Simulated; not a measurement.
Method: DFT PBE, scalar-relativistic, plane waves, PAW. Settings: cutoff 420 eV, Γ-centred meshes spaced at most about 0.3 Å⁻¹, and about 0.25 Å⁻¹ or finer for metals (2π included), Gaussian smearing. No spin polarisation.

Each guess is relaxed in cell and atoms at zero pressure, on a coarse mesh first where it starts far from rest and then on a converged one. The steps can't lower the symmetry of the start, but it can rise. Energies are static (0 K, no zero-point motion).

Two unrelaxed guesses for ZrB2W3:

Guess 1.

```xyz
6
Lattice="5.4364 0.0000 0.0000 -2.7182 4.7081 0.0000 0.0000 0.0000 3.1956" Properties=species:S:1:pos:R:3 pbc="T T T"
Zr    0.0000    0.0000    1.5978
B     0.0000    3.1387    1.5978
B     2.7182    1.5693    1.5978
W    -1.3591    2.3540    0.0000
W     2.7182    0.0000    0.0000
W     1.3591    2.3540    0.0000
```

Guess 2.

```xyz
6
Lattice="4.1333 0.0000 0.0000 -2.0666 3.5795 0.0000 0.0000 0.0000 6.6360" Properties=species:S:1:pos:R:3 pbc="T T T"
Zr    0.0000    0.0000    0.0000
B     2.0667    1.1932    4.9347
B     0.0000    2.3864    1.7013
W     2.0667    1.1932    2.3730
W     0.0000    2.3864    4.2630
W     0.0000    0.0000    3.3180
```

Question: Do they relax into the same structure? If not, which is lower?

Answer: No. Guess 1 ends lower, by 0.39 eV/atom. Guess 1: P6/mmm at 13.6 Å³/atom → P6/mmm at 14.3 Å³/atom; Guess 2: P-3m1 at 16.4 Å³/atom → P-3m1 at 14.5 Å³/atom. Counting B atoms around W and Zr (those within 1.25 times the shortest such distance or 1.15 times the sum of covalent radii; the shortest distance is added where it is long for a bond; a slash parts the counts of unlike sites), the end of guess 1 has Zr 6 from 3.1 Å, W 4 and the end of guess 2 has Zr 6, W 4/6. End of guess 1. Conventional cell: a = 5.411 Å, c = 3.378 Å. Zr is surrounded by 6 B at 3.12 Å, 12 W at 3.19 Å and 2 Zr at 3.38 Å; B is surrounded by 6 W at 2.30 Å, 3 B at 3.12 Å and 3 Zr at 3.12 Å; W has 4 B at 2.30 Å, 4 W at 2.71 Å, 4 Zr at 3.19 Å and 2 W at 3.38 Å. End of guess 2. Conventional cell: a = 4.101 Å, c = 5.954 Å. Zr has 6 B at 2.86 Å and 8 W at 2.98–3.07 Å; around B lie 4 W at 2.40 Å, 3 W at 2.74 Å and 3 Zr at 2.86 Å; around W on a site of symmetry 3m lie 4 B at 2.40 Å, 3 W at 2.58 Å, 3 Zr at 3.07 Å and 3 W at 3.12 Å; 1 more site not described.

Ends held by symmetry can be saddle points. These runs have no spin–orbit coupling, which can matter for W.
